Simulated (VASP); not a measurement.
# Ga2SbAs: single point with PBE

Ga2SbAs:

```
As Ga Sb
1.0
     4.41105    0.00000    0.00000
     0.00000    4.41105    0.00000
     0.00000    0.00000    6.22525
As Ga Sb
1 2 1
Direct
  0.00000 0.00000 0.00000
  0.00000 0.50000 0.76539
  0.50000 0.00000 0.23461
  0.50000 0.50000 0.50000
```

The cell was built by a generator and needn't be a form met in nature.

The cell isn't the ideal one: hydrostatic strain +5.6%.

| Item | Value |
| --- | --- |
| Program | VASP 6.6.1 |
| Task | single point |
| Functional | PBE |
| Potentials or basis | VASP PAW PBE potentials, release 64 (As, Ga_d, Sb) |
| Cutoff | 520 eV |
| k mesh | 6 × 6 × 4 |
| Occupations | fermi-dirac, width 0.02 eV |
| Spin | no spin polarisation |
| Dipole correction | no |
| Further INCAR settings | ALGO = Fast; EDIFF = 1e-06; NBANDS = 26 |

The pressure is -4.5 GPa. The largest force is 0.025 eV/Å and the band gap on the k mesh is none (metal or under the smearing width).

Forces in eV/Å, atoms in the order of the input:
```
As   0.000  0.000  0.000
Ga   0.000  0.000  0.025
Ga   0.000  0.000 -0.025
Sb   0.000  0.000  0.000
```

Levels at points of the mesh, in eV from the Fermi level:
```
           k point  band 14  band 15  band 16  band 17  band 18  band 19  band 20  band 21  band 22  band 23
(0.00, 0.00, 0.00)    -2.14    -2.14    -0.98    -0.01     0.05     0.05     1.27     1.71     3.21     3.21
(0.50, 0.00, 0.00)    -5.09    -2.63    -2.56    -1.31    -0.62     1.56     2.31     4.33     4.54     4.77
(0.50, 0.50, 0.00)    -6.12    -2.19    -2.08    -2.08    -1.95     1.32     1.32     1.56     1.68     7.75
(0.00, 0.00, 0.50)    -3.75    -1.63    -1.63    -0.99    -0.99     1.35     1.80     2.29     2.97     5.25
(0.50, 0.00, 0.50)    -5.69    -1.28    -0.93    -0.89    -0.55    -0.04     0.64     3.98     4.01     4.18
(0.50, 0.50, 0.50)    -6.01    -2.72    -2.72    -2.54    -2.50     3.36     3.36     4.23     4.25     4.55
```

Wall time 80 s on 1 thread of Intel(R) Xeon(R) Platinum 8488C (Sapphire Rapids), on a shared host, peak memory 0.29 GiB.

The run has no spin-orbit coupling, so splittings on Sb are missing.
